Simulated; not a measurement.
## A trial form of AlGa₃Sb₂

These are results of DFT PBE, scalar-relativistic, plane waves, PAW, not measurements. Cutoff 420 eV, Gaussian smearing, Γ-centred meshes. Cell and atoms relax first on a coarse mesh, the cell is then made exact in the group found at 0.06 to 0.08 Å, and last on a converged mesh; the steps can't lower the symmetry of their start. No spin polarisation.

A trial structure of AlGa₃Sb₂ was built thus: random cell by space group and Wyckoff sites (Cmm2, No. 35). Lengths were set from tabulated atomic sizes, so they are only a guess.

```xyz
6
Lattice="3.0670 -4.5430 0.0000 3.0670 4.5430 0.0000 0.0000 0.0000 4.5412" Properties=species:S:1:pos:R:3 pbc="T T T"
Al    3.0670    0.0000    3.8172
Ga    0.9678    0.0000    3.4484
Ga    5.1662    0.0000    3.4484
Ga    0.0000    0.0000    1.7324
Sb    3.0670   -2.2543    3.7890
Sb    3.0670    2.2543    3.7890
```

The zero of energy is the elements' standard structures at the same level; no fitted shifts are applied.

Task: What does it relax into?

Result: The symmetry stays Cmm2 (No. 35). The volume per atom grows by 19.8 %, from 21.1 to 25.3 Å³. The shortest distance goes from 1.94 Å (Ga–Ga) to 2.69 Å (Al–Ga). The end is written in a standard setting, so origin, axes and order of atoms can differ from the start's. Conventional cell: a = 6.134 Å, b = 10.226 Å, c = 4.835 Å. Around Al lie 2 Ga at 2.69 Å, 2 Sb at 2.73 Å and 4 Ga at 3.08–3.10 Å; around Ga on a site of symmetry m lie 1 Al at 2.69 Å, 3 Ga at 2.82–2.97 Å, 2 Sb at 3.02 Å, 1 Al at 3.10 Å, 1 Ga at 3.16 Å and 2 Sb at 3.40 Å; Ga on a site of symmetry mm2 has 4 Ga at 2.82–2.85 Å, 2 Al at 3.08 Å and 2 Sb at 3.08 Å; Sb has 1 Al at 2.73 Å, 3 Ga at 3.02–3.08 Å, 2 Sb at 3.11 Å and 2 Ga at 3.40 Å.

```cif
data_structure
_symmetry_space_group_name_H-M 'P 1'
_symmetry_Int_Tables_number 1
_cell_length_a 5.9623
_cell_length_b 5.9623
_cell_length_c 4.8347
_cell_angle_alpha 90.000
_cell_angle_beta 90.000
_cell_angle_gamma 118.090
_cell_volume 151.63
loop_
_atom_site_label
_atom_site_type_symbol
_atom_site_fract_x
_atom_site_fract_y
_atom_site_fract_z
_atom_site_occupancy
Al1 Al 0.50000 0.50000 0.19773 1
Ga1 Ga 0.24201 0.24201 0.64671 1
Ga2 Ga 0.75799 0.75799 0.64671 1
Ga3 Ga 0.00000 0.00000 0.14255 1
Sb1 Sb 0.72357 0.27643 0.88791 1
Sb2 Sb 0.27643 0.72357 0.88791 1
```

Task: How does it come out in energy, and is it a metal?

Result: The energy over the elements is +0.14 eV/atom and the gap on the 6×6×8 mesh of the 6-atom cell is 0 eV (a metal).

The separate elements lie lower, so it is unstable against them.

The last run used Gaussian smearing of 0.10 eV. Spin–orbit coupling, which can matter for Sb, is left out. A structure relaxed within its symmetry needn't be a true minimum. Another cell of the same search, in P3m1, lies 92 meV/atom lower, so this cell isn't the stable form at this level.

Cost: 3 of the runs behind this (PBE cell relaxation; inputs of 6 atoms) took 2.1 to 9.1 min of wall time each, on one thread of Arm Neoverse V2. Launch command: `dft run input.yaml --threads 1 --pin off --max-ram 2560MiB --backend cpu --events-out ev --progress --plain --runs-dir out`. The hosts were shared with other jobs. The program was a development build.
